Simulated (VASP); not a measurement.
Runs of VASP 6.6.1 on CoTe2. Symmetry: P-3m1, No. 164, trigonal system. The conventional cell has a = 3.849 Å, b = 3.849 Å, c = 6.209 Å, α = 90.00°, β = 90.00°, γ = 120.00°. Co (site symmetry -3m) is surrounded by 6 Te at 2.72 Å. Around Te (site symmetry 3m) lie 3 Co at 2.72 Å. Measurements of this composition are mostly on another form, of space group No. 58.

| level | spin | U | fixed moment (μB) | gap on the mesh (eV) | pressure (GPa) | moment (μB) | largest force (eV/Å) |
| --- | --- | --- | --- | --- | --- | --- | --- |
| PBEsol+U | collinear, random start | Co d U = 3 eV | - | none | -12.1 | 0.00 | 1.70 |
| PBEsol | collinear, zero start | - | - | none | -12.2 | 0.00 | 1.80 |
| PBEsol+U | off | Co d U = 3 eV | - | none | -12.0 | - | 1.70 |
| PBEsol+U | collinear, ferromagnetic start | Co d U = 3 eV | 3 | - | (a) | 3.00 | 0.39 |
| PBEsol | collinear, ferromagnetic start | - | 4 | - | (b) | 4.00 | 0.14 |

Alike in all rows: task single point; potentials or basis VASP PAW PBE potentials, release 64 (Co, Te); cell as given; k mesh 6 × 6 × 3; cutoff (eV) 520; smearing gaussian 0.05 eV.

Problem. Estimate the missing entries.

Solution. (a) -6.3; (b) -3.7.

Caveats: the PAW data sets were made with another functional, which shifts forces and pressure a little; this functional lacks dispersion, which binds the layers, so the pressure and a relaxed spacing across them are unreliable; the U is typed as a test and isn't derived for this compound (some runs); the total moment is fixed, so each spin has its own Fermi level (some runs); a cell with one magnetic atom can't hold antiferromagnetic order, which such compounds often take (some runs); U without spin polarisation on a metal has little footing (some runs); the moment is held away from its start (some runs).

A k mesh can miss the band edges, and the runs leave out spin-orbit coupling on Te.

A gap of «none» marks a metal or a gap under the smearing width.

Wall time of the runs with 3 atoms in the input: PBEsol+U single point (3 runs), 35 s to 5.7 min each; PBEsol single point (2 runs), 81 s to 2.1 min each. They ran on one MPI rank of Intel Xeon Platinum 8488C (Sapphire Rapids). Launch command: `mpirun -np 1 vasp_std > vasp.out`. Each time covers all that its run computed. The hosts were shared with other jobs.
